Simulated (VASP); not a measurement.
Input of a VASP 6.6.1 run:

INCAR

```
SYSTEM = Y
ALGO = Normal ; EDIFF = 1E-6
ENCUT = 520 ; GGA = PS
ISIF = 2 ; ISMEAR = 1
KPAR = 2 ; LASPH = .True.
LCHARG = .False. ; LREAL = .False.
LWAVE = .False. ; NELM = 100
PREC = Accurate ; SIGMA = 0.1
```

The input KPOINTS:

```
k-points
0
Gamma
  15 15 4
  0 0 0
```

Contents of POSCAR:

```
Y                                       
1.0
    3.5869355400      0.0000000000      0.0000000000
   -1.7934677700      3.1063773500      0.0000000000
    0.0000000000      0.0000000000     22.4468821956
  Y             
     8
Direct
     0.0000000000000000    0.0000000000000000    0.0002146700536292
     0.3333330000000032    0.6666669999999968    0.1250000000000000
     0.0000000000000000    0.0000000000000000    0.2497853299463708
     0.3333330000000032    0.6666669999999968    0.3750000000000000
     0.6666669999999968    0.3333330000000032    0.5002146700536293
     0.3333330000000032    0.6666669999999968    0.6250000000000000
     0.6666669999999968    0.3333330000000032    0.7497853299463707
     0.3333330000000032    0.6666669999999968    0.8750000000000000
```

Potentials or basis: VASP PAW PBE potentials, release 64 (Y_sv).

The run is started by

```console
$ cat potpaw_PBE.64/Y_sv/POTCAR > POTCAR
$ mpirun -np 2 vasp_std > vasp.out
```

Problem. What does it give for the pressure?

Solution. -0.4 GPa.

Problem. Estimate the band gap on the k mesh.

Solution. None (metal or under the smearing width).

Problem. What does it give for the largest force?

Solution. 0.006 eV/Å.

Stress tensor (GPa, compression positive):
```
-0.66  0.00  0.00
 0.00 -0.66  0.00
 0.00  0.00  0.03
```

Caveat: the PAW data sets were made with another functional, which shifts forces and pressure a little.

Time and hardware: the PBEsol single point behind this (8 atoms in its input) took 8.2 min (wall time) on 2 MPI ranks of AMD EPYC 9R14 (Zen 4). The host was shared, so the time is rough.
